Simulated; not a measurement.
The calculation used DFT PBE, scalar-relativistic, plane waves, PAW. Cutoff 420 eV, Γ-centred 6×6×4 mesh (4-atom cell), Gaussian smearing of 0.02 eV, no spin polarisation.

Energies over the elements count from the elements' standard structures at the same level, with no fitted energy shifts.

Task: Find a candidate tetragonal semiconductor with formula Ba2TeS, with a gap near 1.8 eV, a formation energy near −1.89 eV/atom and a density near 4.62 g/cm³, in a cell of 4 atoms. Its symmetry should be P4/mmm (No. 123).

Result: Ba2TeS, space group P4/mmm (No. 123). Around Ba on its first site lie 4 Te at 3.39 Å and 2 S at 3.39 Å; around Ba on its second site lie 4 S at 3.39 Å and 2 Te at 3.39 Å; Te is surrounded by 6 Ba at 3.39 Å; S is surrounded by 6 Ba at 3.39 Å.

```cif
data_structure
_symmetry_space_group_name_H-M 'P4/mmm'
_symmetry_Int_Tables_number 123
_cell_length_a 4.7956
_cell_length_b 4.7956
_cell_length_c 6.7890
_cell_angle_alpha 90.000
_cell_angle_beta 90.000
_cell_angle_gamma 90.000
_cell_volume 156.13
loop_
_atom_site_label
_atom_site_type_symbol
_atom_site_symmetry_multiplicity
_atom_site_Wyckoff_symbol
_atom_site_fract_x
_atom_site_fract_y
_atom_site_fract_z
_atom_site_occupancy
Ba1 Ba 1 c 0.50000 0.50000 0.00000 1
Ba2 Ba 1 b 0.00000 0.00000 0.50000 1
Te1 Te 1 a 0.00000 0.00000 0.00000 1
S1 S 1 d 0.50000 0.50000 0.50000 1
```

- Volume per atom: 39.03 Å³
- Density: 4.62 g/cm³
- Formation energy: −1.890 eV/atom
- Gap on the 6×6×4 mesh of the 4-atom cell: 1.79 eV

It was reached by relaxing an invented guess, and it needn't be the stable form of this composition. Other answers may fit too; this one was computed.

These runs have no spin–orbit coupling, which can matter for Te. Kohn–Sham gaps at this level usually fall short of measured ones. The missing spin–orbit coupling can work the other way here. The reference forms of S and Te are held partly by dispersion forces, which this level lacks. Symmetry constrained the relaxation, so the result can be a saddle point.

Wall time of the runs with 4 atoms in the input, where recorded: PBE single point, 5.3 s; PBE cell relaxation, 20 s. They ran on one thread of Arm Neoverse V1. Launch command: `dft run input.yaml --threads 1 --pin off --max-ram 3072MiB --backend cpu --events-out ev --progress --plain --runs-dir out`. The times give a sense of scale, and aren't a controlled comparison. The hosts were shared, and the program was a development build.
